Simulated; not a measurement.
Two free-standing sheets computed with an electronic-structure code: LuSb (honeycomb monolayer, relaxed with r2SCAN, a = 4.951 Å); ScBi (honeycomb monolayer, relaxed with r2SCAN, a = 4.867 Å). Levels count from the vacuum; they are Kohn-Sham or hybrid levels of free sheets, without interface dipoles, strain from stacking or quasiparticle shifts. No magnetic order and no zero-point or thermal terms; whether a cell exists isn't addressed.

| level | LuSb valence top (eV) | LuSb conduction bottom (eV) | ScBi valence top (eV) | ScBi conduction bottom (eV) |
| --- | --- | --- | --- | --- |
| PBE | -4.85 | -3.18 | -4.87 | -3.36 |
| r2SCAN | -5.07 | -2.93 | -5.10 | -3.28 |
| HSE06 | -5.27 | -2.82 | -5.29 | -3.13 |
| HSE06+SOC | -5.21 | -2.83 | -4.96 | -3.16 |
| PBE0 | -5.64 | -2.48 | -5.65 | -2.80 |

Q: Work out the band offsets of the pair with HSE06+SOC.

A: Valence offset: -4.96 − (-5.21) = 0.25 eV, with ScBi on top. Conduction offset: |-2.83 − (-3.16)| = 0.33 eV, with ScBi lower.

Q: Which type of alignment is that, and where do carriers collect?

A: Type I: both edges of ScBi lie inside the gap of LuSb, so electrons and holes collect in ScBi. The levels disagree: PBE type II, r2SCAN type II, HSE06 type II, HSE06+SOC type I, PBE0 type II.

Q: What is the lattice mismatch?

A: (4.867 − 4.951)/4.951 = -1.7 %, so a stack forms a moiré pattern or strains both layers.

Q: Do the edges of ScBi straddle the water redox levels at pH 0, −4.44 and −5.67 eV?

A: The conduction bottom, -3.16 eV, lies 1.28 eV above H⁺/H₂, and the valence top, -4.96 eV, 0.71 eV above O₂/H₂O: no.

Only the levels marked +SOC include spin-orbit coupling.

Cost: 14 timed runs behind this (inputs of 2 atoms) needed 6.5 to 78 s of wall time each (median 25 s), on 2 threads of AMD EPYC 7R13 (Zen 3), plus one NVIDIA H100 GPU for 10 of the runs. Of these: PBE band structure (2 runs), 6.5 to 9.2 s each on 2 threads; PBE0 single point (2 runs), 57 to 64 s each on one NVIDIA H100 GPU, with 2 threads. The times give a sense of scale, and aren't a controlled comparison. The hosts were shared, so the times are rough. The program was a development build.
